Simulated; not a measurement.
Input, command and steps of a relaxation.

```yaml
crystal:
  lattice:
    - [1.681915451, 0.9710543384, 9.4748948564]
    - [-1.681915451, 0.9710543384, 9.4748948564]
    - [0.0, -1.9421086768, 9.4748948564]
  atoms:
    - { symbol: Al, position: [0.5, 0.5, 0.5] }
    - { symbol: Ga, position: [0.23407, 0.23407, 0.23407] }
    - { symbol: Ga, position: [0.76593, 0.76593, 0.76593] }
    - { symbol: Ga, position: [0.0, 0.0, 0.0] }
    - { symbol: "N", position: [0.30324, 0.30324, 0.30324], spin: 0.72 }
    - { symbol: "N", position: [0.69676, 0.69676, 0.69676], spin: 0.72 }
    - { symbol: "N", position: [0.08656, 0.08656, 0.08656], spin: 0.17 }
    - { symbol: "N", position: [0.91344, 0.91344, 0.91344], spin: 0.17 }
basis:
  ecutwfc: 420
kpoints:
  mp_grid: { grid: [6, 6, 6] }
hamiltonian:
  xc: pbe
scf:
  occupations: { method: gaussian, width: 0.1 }
  lower_state_search: "off"
output:
  forces: true
  stress: true
  eigenvalues: true
  populations: true
magnetization:
  spin_polarized: true
relax:
  adjacent_minimum: "off"
  f_tol: 0.04
  max_steps: 70
  cell: { stress_tol: 0.4 }
```

```bash
dft run input.yaml --threads 1 --pin off --max-ram 2560MiB --backend cpu --events-out ev --progress --plain --runs-dir out
```

All numbers below come from DFT PBE, scalar-relativistic, plane waves, PAW.

Of 16 frames 10 are shown, positions in Å and forces in eV/Å; the SCF threshold varies from step to step. Steps run on the plane waves of an earlier cell, with a Pulay correction in the pressure. The basis is chosen afresh for the last frame, the zero of the energies, and at times for earlier ones too; energy and pressure step there, also at an unchanged geometry.

```xyz
8
Lattice="1.6819 0.9711 9.4749 -1.6819 0.9711 9.4749 0.0000 -1.9421 9.4749" Properties=species:S:1:pos:R:3:forces:R:3 pbc="T T T" step=1 free_energy_over_end_meV_per_atom=943.42 pressure_GPa=8.52
Al    0.0000    0.0000   14.2123    0.0000    0.0000    0.0000
Ga    0.0000    0.0000    6.6534    0.0000    0.0000    1.0851
Ga    0.0000    0.0000   21.7713    0.0000    0.0000   -1.0851
Ga    0.0000    0.0000    0.0000    0.0000    0.0000    0.0000
N     0.0000    0.0000    8.6195    0.0000    0.0000    1.5920
N     0.0000    0.0000   19.8052    0.0000    0.0000   -1.5920
N     0.0000    0.0000    2.4604    0.0000    0.0000    1.6366
N     0.0000    0.0000   25.9642    0.0000    0.0000   -1.6366
8
Lattice="1.6975 0.9801 10.4006 -1.6975 0.9801 10.4006 0.0000 -1.9601 10.4006" Properties=species:S:1:pos:R:3:forces:R:3 pbc="T T T" step=3 free_energy_over_end_meV_per_atom=694.10 pressure_GPa=-3.80
Al    0.0000    0.0000   15.6008    0.0000    0.0000    0.0000
Ga    0.0000    0.0000    7.5954    0.0000    0.0000    1.3442
Ga    0.0000    0.0000   23.6063    0.0000    0.0000   -1.3442
Ga    0.0000    0.0000    0.0000    0.0000    0.0000    0.0000
N     0.0000    0.0000    9.6026    0.0000    0.0000   -0.7982
N     0.0000    0.0000   21.5991    0.0000    0.0000    0.7982
N     0.0000    0.0000    2.9098    0.0000    0.0000    1.4334
N     0.0000    0.0000   28.2919    0.0000    0.0000   -1.4334
8
Lattice="1.6731 0.9660 10.8032 -1.6731 0.9660 10.8032 0.0000 -1.9320 10.8032" Properties=species:S:1:pos:R:3:forces:R:3 pbc="T T T" step=4 free_energy_over_end_meV_per_atom=551.48 pressure_GPa=-6.42
Al    0.0000    0.0000   16.2049    0.0000    0.0000    0.0000
Ga    0.0000    0.0000    7.9808    0.0000    0.0000    1.0678
Ga    0.0000    0.0000   24.4289    0.0000    0.0000   -1.0678
Ga    0.0000    0.0000    0.0000    0.0000    0.0000    0.0000
N     0.0000    0.0000    9.9523    0.0000    0.0000   -1.2414
N     0.0000    0.0000   22.4575    0.0000    0.0000    1.2414
N     0.0000    0.0000    3.2449    0.0000    0.0000    1.2017
N     0.0000    0.0000   29.1648    0.0000    0.0000   -1.2017
8
Lattice="1.5874 0.9165 11.0962 -1.5874 0.9165 11.0962 0.0000 -1.8329 11.0962" Properties=species:S:1:pos:R:3:forces:R:3 pbc="T T T" step=6 free_energy_over_end_meV_per_atom=297.02 pressure_GPa=-8.07
Al    0.0000    0.0000   16.6442    0.0000    0.0000    0.0000
Ga    0.0000    0.0000    8.2148    0.0000    0.0000   -0.0425
Ga    0.0000    0.0000   25.0737    0.0000    0.0000    0.0425
Ga    0.0000    0.0000    0.0000    0.0000    0.0000    0.0000
N     0.0000    0.0000   10.0680    0.0000    0.0000   -0.3643
N     0.0000    0.0000   23.2205    0.0000    0.0000    0.3643
N     0.0000    0.0000    3.7904    0.0000    0.0000    1.5721
N     0.0000    0.0000   29.4981    0.0000    0.0000   -1.5721
8
Lattice="1.5421 0.8903 10.7721 -1.5421 0.8903 10.7721 0.0000 -1.7806 10.7721" Properties=species:S:1:pos:R:3:forces:R:3 pbc="T T T" step=8 free_energy_over_end_meV_per_atom=37.76 pressure_GPa=-5.95
Al    0.0000    0.0000   16.1582    0.0000    0.0000    0.0000
Ga    0.0000    0.0000    7.9026    0.0000    0.0000   -0.8698
Ga    0.0000    0.0000   24.4137    0.0000    0.0000    0.8698
Ga    0.0000    0.0000    0.0000    0.0000    0.0000    0.0000
N     0.0000    0.0000    9.6797    0.0000    0.0000    0.6278
N     0.0000    0.0000   22.6367    0.0000    0.0000   -0.6278
N     0.0000    0.0000    4.1233    0.0000    0.0000    0.8311
N     0.0000    0.0000   28.1931    0.0000    0.0000   -0.8311
8
Lattice="1.5337 0.8855 10.3145 -1.5337 0.8855 10.3145 0.0000 -1.7709 10.3145" Properties=species:S:1:pos:R:3:forces:R:3 pbc="T T T" step=9 free_energy_over_end_meV_per_atom=12.55 pressure_GPa=3.96
Al    0.0000    0.0000   15.4717    0.0000    0.0000    0.0000
Ga    0.0000    0.0000    7.4798    0.0000    0.0000    0.1106
Ga    0.0000    0.0000   23.4636    0.0000    0.0000   -0.1106
Ga    0.0000    0.0000    0.0000    0.0000    0.0000    0.0000
N     0.0000    0.0000    9.2633    0.0000    0.0000   -0.1757
N     0.0000    0.0000   21.6802    0.0000    0.0000    0.1757
N     0.0000    0.0000    4.0992    0.0000    0.0000   -1.0894
N     0.0000    0.0000   26.8443    0.0000    0.0000    1.0894
8
Lattice="1.5449 0.8920 10.3595 -1.5449 0.8920 10.3595 0.0000 -1.7839 10.3595" Properties=species:S:1:pos:R:3:forces:R:3 pbc="T T T" step=11 free_energy_over_end_meV_per_atom=2.12 pressure_GPa=0.71
Al    0.0000    0.0000   15.5393    0.0000    0.0000    0.0000
Ga    0.0000    0.0000    7.5366    0.0000    0.0000   -0.2031
Ga    0.0000    0.0000   23.5420    0.0000    0.0000    0.2031
Ga    0.0000    0.0000    0.0000    0.0000    0.0000    0.0000
N     0.0000    0.0000    9.3025    0.0000    0.0000    0.3959
N     0.0000    0.0000   21.7762    0.0000    0.0000   -0.3959
N     0.0000    0.0000    4.0354    0.0000    0.0000    0.1901
N     0.0000    0.0000   27.0432    0.0000    0.0000   -0.1901
8
Lattice="1.5445 0.8917 10.3908 -1.5445 0.8917 10.3908 0.0000 -1.7834 10.3908" Properties=species:S:1:pos:R:3:forces:R:3 pbc="T T T" step=13 free_energy_over_end_meV_per_atom=1.23 pressure_GPa=0.02
Al    0.0000    0.0000   15.5863    0.0000    0.0000    0.0000
Ga    0.0000    0.0000    7.5604    0.0000    0.0000   -0.0188
Ga    0.0000    0.0000   23.6121    0.0000    0.0000    0.0188
Ga    0.0000    0.0000    0.0000    0.0000    0.0000    0.0000
N     0.0000    0.0000    9.3405    0.0000    0.0000   -0.0078
N     0.0000    0.0000   21.8320    0.0000    0.0000    0.0078
N     0.0000    0.0000    4.0595    0.0000    0.0000   -0.0039
N     0.0000    0.0000   27.1131    0.0000    0.0000    0.0039
8
Lattice="1.5445 0.8917 10.3908 -1.5445 0.8917 10.3908 0.0000 -1.7834 10.3908" Properties=species:S:1:pos:R:3:forces:R:3 pbc="T T T" step=14 free_energy_over_end_meV_per_atom=0.06 pressure_GPa=0.11
Al    0.0000    0.0000   15.5863    0.0000    0.0000    0.0000
Ga    0.0000    0.0000    7.5604    0.0000    0.0000   -0.0230
Ga    0.0000    0.0000   23.6121    0.0000    0.0000    0.0230
Ga    0.0000    0.0000    0.0000    0.0000    0.0000    0.0000
N     0.0000    0.0000    9.3405    0.0000    0.0000   -0.0063
N     0.0000    0.0000   21.8320    0.0000    0.0000    0.0063
N     0.0000    0.0000    4.0595    0.0000    0.0000   -0.0050
N     0.0000    0.0000   27.1131    0.0000    0.0000    0.0050
8
Lattice="1.5428 0.8907 10.4078 -1.5428 0.8907 10.4078 0.0000 -1.7815 10.4078" Properties=species:S:1:pos:R:3:forces:R:3 pbc="T T T" step=16 free_energy_over_end_meV_per_atom=0.00 pressure_GPa=0.10
Al    0.0000    0.0000   15.6116    0.0000    0.0000    0.0000
Ga    0.0000    0.0000    7.5723    0.0000    0.0000    0.0101
Ga    0.0000    0.0000   23.6510    0.0000    0.0000   -0.0101
Ga    0.0000    0.0000    0.0000    0.0000    0.0000    0.0000
N     0.0000    0.0000    9.3540    0.0000    0.0000   -0.0106
N     0.0000    0.0000   21.8693    0.0000    0.0000    0.0106
N     0.0000    0.0000    4.0658    0.0000    0.0000    0.0066
N     0.0000    0.0000   27.1575    0.0000    0.0000   -0.0066
```

The start puts this composition into another compound's structure type, which needn't suit it. At the end the space group is R-3m (tolerance 0.05 Å).

It took 3.1 min on 1 thread of Intel(R) Xeon(R) 6975P-C (Granite Rapids), on a shared host, peak memory 0.55 GiB.

The k mesh is coarse.